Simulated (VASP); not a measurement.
# GaP, projections on local functions: which settings are enough?

GaP, F-43m (no. 216), 2 atoms in the cell. PBEsol, projections on local functions; PAW potentials Ga_d, P (PBE set). VASP 6.6.1.

Wanted: filling of the local functions (per spin) within 0.005.

POSCAR:
```
GaP
1.0
    0.0000000000      2.7252500000      2.7252500000
    2.7252500000      0.0000000000      2.7252500000
    2.7252500000      2.7252500000      0.0000000000
Ga P
1 1
Direct
    0.0000000000      0.0000000000      0.0000000000
    0.7500000000      0.7500000000      0.7500000000
```

The series start from Cutoff ENCUT (eV): 500; k mesh: 6 × 6 × 6. Each series keeps the choices made before it, and each single choice may use up half of a tolerance. Times cover all steps of a run.

## Cutoff ENCUT (eV)

| Cutoff ENCUT (eV) | Filling of the local functions (per spin), largest deviation | Time (s) |
|---|---|---|
| 300 | 0.0173 | 11 |
| 400 | 0.0090 | 16 |
| 500 | 0.0045 | 16 |
| 700 (reference) | 0.0000 | 25 |

Chosen: 700; the next looser run is off by more than half of the tolerance, so convergence isn't shown beyond this value.

## k mesh

| k mesh | Filling of the local functions (per spin), largest deviation | Time (s) |
|---|---|---|
| 4 × 4 × 4 | 0.0071 | 19 |
| 6 × 6 × 6 | 0.0012 | 25 |
| 9 × 9 × 9 (reference) | 0.0000 | 46 |

Chosen: 6 × 6 × 6, the loosest value from which every tighter one stays within half of the tolerance.

## All choices together

| Input | Filling of the local functions (per spin), largest deviation | Time (s) |
|---|---|---|
| program defaults, k points 0.5 per Å apart (naive) | 0.0243 | 4.9 |
| chosen settings | 0.0012 | 25 |
| reference settings throughout | 0.0000 | 46 |

The chosen settings stay within the tolerance of the reference run, but the reference itself isn't shown to be converged in: Cutoff ENCUT (eV).

## The input

INCAR.step1:
```
ALGO = Normal
EDIFF = 1E-6
ENCUT = 700
GGA = PS
ISMEAR = 0
KPAR = 2
LASPH = T
LCHARG = F
LREAL = F
LWAVE = T
NBANDS = 20
NELM = 120
PREC = Accurate
SIGMA = 0.02
```

INCAR.step2:
```
SYSTEM = GaP
PREC = Accurate
ENCUT = 700
EDIFF = 1E-6
ISMEAR = 0
SIGMA = 0.02
LASPH = .TRUE.
LREAL = .FALSE.
ALGO = None
NELM = 1
LCHARG = .FALSE.
NBANDS = 20
GGA = PS
ISTART = 1
LWAVE = .FALSE.
LOCPROJ = "1 : s : Pr
1 : p : Pr
2 : s : Pr
2 : p : Pr"
```

INCAR.step3:
```
SYSTEM = GaP
PREC = Accurate
ENCUT = 700
EDIFF = 1E-6
ISMEAR = 0
SIGMA = 0.02
LASPH = .TRUE.
LREAL = .FALSE.
ALGO = None
NELM = 1
LCHARG = .FALSE.
NBANDS = 20
GGA = PS
ISTART = 1
LWAVE = .FALSE.
LOCPROJ = "1 : s : Hy 1 2.0
1 : p : Hy 1 2.0
2 : s : Hy 1 2.0
2 : p : Hy 1 2.0"
```

KPOINTS:
```
Automatic mesh
0
Gamma
  6 6 6
  0 0 0
```

Commands (each step's output is kept before the next begins):
```
cat potpaw_PBE.64/Ga_d/POTCAR potpaw_PBE.64/P/POTCAR > POTCAR
cp INCAR.step1 INCAR
mpirun -np 2 vasp_std > vasp.out
cp INCAR.step2 INCAR
mpirun -np 1 vasp_std > vasp.out
cp INCAR.step3 INCAR
mpirun -np 1 vasp_std > vasp.out
```

Limits: the functions overlap and don't span all filled states, so the fillings needn't add up to the electrons.

The chosen input took VASP 6.6.1 25 s on 2 cores (Intel Xeon Platinum 8488C (Sapphire Rapids)), a shared host.

## An input that fails: site index beyond the cell

VASP's message: LPRJ_READER: ERROR: site index of function: 1 out of range: 99.

Changes against the starting input:
```
(step 2)
- LOCPROJ = "1 : s : Pr
1 : p : Pr
2 : s : Pr
2 : p : Pr"
+ LOCPROJ = 99 : s : Hy
```
